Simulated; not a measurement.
## What DFT gives for Si7C8

```
Si C
1.0
     0.00000    4.34412    4.34412
     4.34412    0.00000    4.34412
     4.34412    4.34412    0.00000
Si C
7 8
Cartesian
  2.1721 2.1721 0.0000
  2.1721 0.0000 2.1721
  4.3441 2.1721 2.1721
  0.0000 2.1721 2.1721
  2.1721 4.3441 2.1721
  2.1721 2.1721 4.3441
  4.3441 4.3441 4.3441
  1.0819 1.0819 1.0819
  3.2623 3.2623 1.0819
  3.2623 1.0819 3.2623
  5.4301 3.2581 3.2581
  1.0819 3.2623 3.2623
  3.2581 5.4301 3.2581
  3.2581 3.2581 5.4301
  5.4301 5.4301 5.4301
```

Level: PBE, collinear spin; 420 eV; 5×5×5 Γ-centred mesh; fermi-dirac occupations (width 0.0576 eV); the program, fixed geometry.

The state carries no moments; the state need not be the lowest.

Formation energy: 0.27 eV an atom against the elements' usual phases (free molecules for gases, crystals otherwise, with no correction for O₂ or N₂), so at this geometry it isn't bound against them. Relaxing would lower it.
Forces: The largest is on C9 (and as large on other atoms): 1.67 eV/Å, components (-0.96, -0.96, 0.96). It makes 70° with the line to a nearest neighbour, Si3 at 1.88 Å.
Stress: The pressure is 1.5 GPa (compression positive), so with the atoms held at these fractions the cell would first expand; the forces are large, so a full relaxation may end otherwise.
At the Fermi level: It is a metal, with about 2.3 states/eV a cell as the mean within 0.25 eV of the Fermi level, mostly C p (88 %).

Origin: a cell with a point defect, so it need not be a known compound. Caveats: atoms or cell far from equilibrium.

The run behind this (15 atoms in its input) took 1.8 min on 2 threads (processor not recorded). The program was a development build.
